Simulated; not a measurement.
NiSb, a known structure type with other elements, at an estimated volume

```
Ni Sb
1.0
     0.00000    2.76110    2.76110
     2.76110    0.00000    2.76110
     2.76110    2.76110    0.00000
Ni Sb
1 1
Direct
  0.00000 0.00000 0.00000
  0.50000 0.50000 0.50000
```

The numbers come from plane-wave PAW DFT: PBE, with U_eff = 6.44 eV on Ni d (all-electron-ortho-atomic projectors), collinear spin, 420 eV, 7×7×7 Γ-centred k points, fermi-dirac occupations (width 0.0238 eV). Nothing was relaxed.

Magnetic state (reached from a saved solution, and it need not be the lowest): Ni1 down.

(1) Are the atoms at rest?

(2) Give the spin moments.

(3) Which element gives electrons and which takes them?

(4) What do density and ELF say about some of the short contacts?

(5) What happens at the Fermi level?

(6) Is the cell too large or too small?

Origin: a known structure type with other elements, at an estimated volume, so it need not be a known compound.

Results:

(1) The forces vanish by the symmetry of the sites.

(2) Ni1 -0.84 μB of spin moment in Bader basins; net size 0.58 μB a cell.

(3) Bader charges in e: Ni -0.04, Sb +0.04. In the mean Sb gives up most and Ni takes most.

(4) Ni–Sb at 2.76 Å: least valence density 0.27 e/Å³ and ELF 0.36 there. Both are smooth PAW fields, read partly inside the augmentation spheres.

(5) It is a metal, with about 1.2 states/eV a cell as the mean within 0.25 eV of the Fermi level, mostly Sb p (73 %) and Ni d (17 %).

(6) The pressure is -2.0 GPa (compression positive), so with the atoms held at these fractions the cell would first shrink. The principal stresses -2.9, -2.9, -0.1 GPa differ, so its shape would change too.

Cost: the run behind this (2 atoms in its input) took 79 s (wall time) on one thread (processor not recorded). The command was `dft run input.yaml --threads 1 --pin off --max-ram 2560MiB --backend cpu --events-out ev --progress --plain --runs-dir out`. The program was a development build.
